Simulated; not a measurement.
An input:

```yaml
crystal:
  lattice:
    - [-3.091138221, 2.6597891323, 1.3886235238]
    - [2.6597891323, -3.091138221, 1.3886235238]
    - [2.3592092818, 2.3592092818, -2.1786401697]
  atoms:
    - { symbol: Os, position: [0.9790092243, 0.0209907757, 1.0] }
    - { symbol: Os, position: [0.7709907757, 0.2290092243, 0.5] }
hamiltonian:
  xc: blyp
  pseudopotentials:
    kind: paw
    paw:
      Os: "pseudopotentials/Os.paw"
basis:
  ecutwfc: 420
  fft_grid_basis: typed
kpoints:
  mp_grid: { grid: [18, 18, 13], shift: [0, 0, 0] }
magnetization:
  spin_polarized: false
scf:
  occupations: { method: fermi_dirac, width: 0.1 }
  lower_state_search: "off"
output:
  stress: true
```

Terminal output

```
Engine: dft, x86_64-unknown-linux-gnu
Pseudopotentials: kind: paw
Pseudopotential: Os, paw, valence charge 16, recommended cutoff 420 eV (normal) 
Functional definition: BLYP
  parameter beta = 0.0042
  parameter a = 0.04918
  parameter b = 0.132
  parameter c = 0.2533
  parameter d = 0.349
  exchange = b88_x(beta = beta)
  correlation = lyp_c(a = a, b = b, c = c, d = d)
Crystal: 2 atoms, lattice volume = 32.276 Å³
Basis set: ecut = 420 eV, 637 PW (Γ), exchange–correlation on 60×60×54 points (8 copies of the dense FFT grid, shifted against one another)
Bands: 20, of which v1, the nominal top of the filled ones, is band 16 counted from 1 (15 counted from 0)
Symmetry: 4 space group operations
Space group: C2/c (ITA 15), of the structure as read, at distance tolerance 3.2e-5 Å
k-points: 1117 of 4212
Non-local potential: Os, projectors of the file, l = 0: 3, l = 1: 2, l = 2: 2, l = 3: 1
PAW form: soft (Blöchl's): semilocal exchange-correlation on the pseudo side does not see the compensation charge
PAW frozen core: Os, regenerated for the run's functional, and the local potential with it (the file was generated under x = pbe(κ = 0.804, μ = 0.2195149727645171), c = pbe(β = 0.06672455060314922))
PAW one-centre angular grid: Os, 590 points (default); XC on 64 Gauss nodes
Initial density: superposition of atomic densities (neutral atoms: chi_scale 0, normalization atom), corrected by the library's trained network
Initial wavefunctions: pseudopotential atomic-orbital guess
Functional: x = b88, c = lyp
SCF iter   1: F=—  HF=-22818.371278 eV  |F-HF|=—  |Δ(HF+E_count)|=         —  Δρ=1.40e-2  dr2=4.62e-2  ethr=1.77e-3  ⟨swp⟩=4.3  Hψ=87335  notcnv=0
SCF iter   2: F=—  HF=-22818.368256 eV  |F-HF|=—  |Δ(HF+E_count)|=   3.02e-3  Δρ=8.51e-3  dr2=1.83e-2  ethr=1.44e-4  ⟨swp⟩=1.0  Hψ=31276  notcnv=0
SCF iter   3: F=—  HF=-22818.366302 eV  |F-HF|=—  |Δ(HF+E_count)|=   1.95e-3  Δρ=9.14e-4  dr2=4.99e-4  ethr=5.72e-5  ⟨swp⟩=2.0  Hψ=31228  notcnv=0
SCF iter   4: F=—  HF=-22818.366266 eV  |F-HF|=—  |Δ(HF+E_count)|=   3.59e-5  Δρ=5.18e-4  dr2=2.31e-4  ethr=1.56e-6  ⟨swp⟩=2.2  Hψ=34718  notcnv=0
SCF iter   5: F=—  HF=-22818.366215 eV  |F-HF|=—  |Δ(HF+E_count)|=   5.07e-5  Δρ=1.91e-4  dr2=2.47e-5  ethr=7.23e-7  ⟨swp⟩=2.0  Hψ=30553  notcnv=0
SCF iter   6: F=—  HF=-22818.366205 eV  |F-HF|=—  |Δ(HF+E_count)|=   1.03e-5  Δρ=5.18e-5  dr2=1.85e-6  ethr=7.71e-8  ⟨swp⟩=2.0  Hψ=31075  notcnv=0
SCF iter   7: F=-22818.366204 eV  HF=-22818.366204 eV  |F-HF|=2.58e-8  |Δ(HF+E_count)|=   2.52e-7  Δρ=8.49e-6  dr2=4.49e-8  ethr=3.13e-10  ⟨swp⟩=3.0  Hψ=91345  notcnv=0
SCF 1 converged in 7 iterations: F = -22818.366204 eV  dr2 = 4.49e-8
SCF converged after 7 iterations
Free energy (F): -22818.366204 eV
Harris-Foulkes:  -22818.366204 eV  (|F-HF|=2.58e-8)
Internal energy: -22818.322671 eV  (E = F + TS)
E sigma→0 (E₀):  -22818.344438 eV
Entropy (-TS):   -0.043533 eV (-21.767 meV/atom)
Fermi energy:    22.346264 eV
--- Per-component energies (eV) ---
  E_band       = -235.097489
  E_kinetic    = 1122.050992
  E_local      = -2013.766891  (includes V_loc(G=0)·N_el)
  E_nonlocal   = -5.292926
  E_hartree    = 816.956098
  E_xc         = -523.818398
  E_vxc        = -555.056740  (∫ρ·V_xc dr)
  E_paw        = -18081.493405  (= ΣΔE_a)
  E_vpaw       = -416.939992  (= ΣTr[D̂ρ^β])
  E_aug_tail   = -0.000179  (compensation charges beyond the density's cutoff)
  E_ewald      = -4133.268423
  E_core_change = 0.310460  (= ΣΔE_core)
  E_smearing   = -0.043533  (= −TS)
  E_closure    = -0.000000  (closes the sum)
  Σ components = -22818.366204   (vs F -22818.366204, Δ=0.00e0)
--- Stress (GPa, compression-positive) ---
        0.041620      -0.118461       0.021302
       -0.118461       0.041620       0.021302
        0.021302       0.021302      -0.126635
  P = ⅓ Tr σ = -0.0145 GPa (-0.145 kbar)
```

Time and hardware: the BLYP equation of state behind this (2 atoms in its input) took 10 s (wall time) on 2 threads (processor not recorded). The program was a development build.
